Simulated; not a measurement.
The cell is HfSnO4 on the sites of the cubic fluorite structure (relaxed group P4/mmm); cell and atoms were relaxed with r2SCAN. Space group P4/mmm (No. 123), tetragonal; conventional cell a = 3.583 Å, c = 5.069 Å, 10.84 Å³ an atom. Around Hf lie 8 O at 2.19 Å; around O lie 2 Sn at 2.19 Å and 2 Hf at 2.19 Å; around Sn lie 8 O at 2.19 Å.

3 runs of a plane-wave code on this cell differ in the functional (and in the settings that go with it). Levels are in eV from each run's valence top; v1 is the last filled band, c1 the first empty one.

Run A, mean stress -1.4 GPa (compression positive):
```tsv
point	v5	v3	v1	c1	c2	c3
Γ	-0.99	-0.69	-0.12	3.04	6.81	7.08
X	-2.50	-1.95	-0.29	6.76	6.84	7.16
M	-1.00	-0.22	-0.09	3.25	7.26	9.90
Z	-1.79	-1.60	-0.48	5.35	6.38	7.07
R	-3.04	-2.63	-2.11	7.23	7.37	7.78
A	-2.22	-0.37	0.00	6.46	6.96	7.72
```

Run B, mean stress +7.7 GPa (compression positive):
```tsv
point	v5	v3	v1	c1	c2	c3
Γ	-0.87	-0.64	-0.09	0.89	4.43	4.58
X	-2.20	-1.82	-0.26	4.37	4.39	4.68
M	-0.93	-0.25	0.00	1.04	4.80	7.19
Z	-1.62	-1.48	-0.41	3.07	4.05	4.58
R	-2.81	-2.40	-1.85	4.76	4.87	5.25
A	-2.01	-0.37	-0.04	4.06	4.47	5.18
```

Run C, mean stress -1.4 GPa (compression positive):
```tsv
point	v5	v3	v1	c1	c2	c3
Γ	-0.99	-0.68	-0.12	2.32	6.05	6.30
X	-2.49	-1.95	-0.29	6.00	6.06	6.39
M	-0.99	-0.22	-0.09	2.51	6.49	9.12
Z	-1.78	-1.59	-0.48	4.59	5.62	6.31
R	-3.03	-2.62	-2.10	6.46	6.59	7.00
A	-2.21	-0.36	0.00	5.69	6.19	6.95
```

Question: Match the runs to PBE, HSE06, PBE0.

Answer: A is PBE0, B is PBE, C is HSE06. In order of the gap: PBE 0.89, HSE06 2.32, PBE0 3.04 eV.

Values at 0 K without nuclear motion; spin polarisation is off, and the phase may be a hypothetical one.

Spin-orbit coupling is left out, which matters wherever the heavy atoms make up the band edges.

The stress of a hybrid is loosely converged in these runs.

The meshes of the hybrids are coarse, so their gaps aren't converged to the digits shown.

Wall times with 6 atoms in the input: PBE band structure, 5.1 s on 2 threads; r2SCAN relaxation, 22 s on 2 threads; PBE relaxation, 29 s on 2 threads; HSE06 single point, 50 s on one NVIDIA H100 GPU, with 2 threads; PBE0 single point, 55 s on one NVIDIA H100 GPU, with 2 threads. They ran on 2 threads of AMD EPYC 7R13 (Zen 3), plus one NVIDIA H100 GPU for 2 of the runs. Each time covers all that its run computed. The hosts were shared, so the times are rough. The program was a development build.
